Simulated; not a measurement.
# WC-type ThN

Level of theory: DFT, PBEsol, scalar-relativistic, no spin polarisation; plane waves to 420 eV with PAW datasets, Γ-centred 10×10×10 mesh, 0.05 eV Gaussian smearing. The datasets are the program's generated set soft_2.

```cif
data_structure
_symmetry_space_group_name_H-M 'P 1'
_symmetry_Int_Tables_number 1
_cell_length_a 3.4512
_cell_length_b 3.4512
_cell_length_c 3.2360
_cell_angle_alpha 90.000
_cell_angle_beta 90.000
_cell_angle_gamma 120.000
_cell_volume 33.38
loop_
_atom_site_label
_atom_site_type_symbol
_atom_site_fract_x
_atom_site_fract_y
_atom_site_fract_z
_atom_site_occupancy
Th1 Th 0.00000 0.00000 0.00000 1
N1 N 0.66667 0.33333 0.50000 1
```

The start was a prototype's sites filled with these elements. The Crystallography Open Database lists the compound in space group Fm-3m (rock salt), so this is a trial structure.

The cell above was scaled in volume, and shape and atoms were relaxed at each volume within its symmetry. Energies are counted from the cell above.

Cell and atoms are those of this level's equilibrium.

```csv
V (Å³/atom),ΔE (meV/atom),P from the stress (GPa)
16.023,14.32,7.08
16.356,3.48,3.38
16.690,0.00,0.00
17.024,3.20,-3.08
17.358,12.54,-5.90
```

Question: Do the energies and the pressures agree? Compare −ΔE/ΔV between neighbouring points (1 meV/Å³ = 0.1602 GPa) with the mean of their pressures.

Answer: 
```
interval (Å³/atom)  −ΔE/ΔV (GPa)  mean P (GPa)
    16.02 to 16.36           5.2           5.2
    16.36 to 16.69           1.7           1.7
    16.69 to 17.02          -1.5          -1.5
    17.02 to 17.36          -4.5          -4.5
```
They differ by 0.02 GPa at most.

Question: What do the two routes give for V0, B0 and B0′?

Answer: A third-order Birch–Murnaghan fit of the energies: V0 = 16.69 Å³/atom, B0 = 161 GPa, B0′ = 3.6. A polynomial of P in ln V, with B = −dP/d ln V at P = 0: V0 = 16.69 Å³/atom, B0 = 161 GPa, B0′ = 3.6.

B0·V0 = 160.7 GPa × 16.69 Å³ = 16.74 eV/atom sets the scale: near the minimum ΔE ≈ ½ B0 V0 x², with x = V/V0 − 1, and a pressure of 1.6 GPa squeezes the volume by about 1 %. At the ends of the curve: x = −4.0 % predicts 13.5 meV/atom and the run gives 14.3; x = +4.0 % predicts 13.3 meV/atom and the run gives 12.5. The curve is steeper than the parabola on the compressed side and flatter on the expanded side: the bulk modulus rises with pressure.

These numbers lack spin–orbit coupling. The cell is a metal with an odd number of electrons, and spin polarisation wasn't tried.

Wall time of the runs with 2 atoms in the input, where recorded: PBEsol single point, 12 s; PBEsol fixed-volume relaxation (4 runs), 14 to 15 s each. They ran on 4 threads (processor not recorded). Launch command: `dft run input.yaml --threads 4 --pin off --max-ram 4096MiB --backend cpu --events-out ev --progress --plain --runs-dir out`. The times give a sense of scale, and aren't a controlled comparison. The program was a development build.
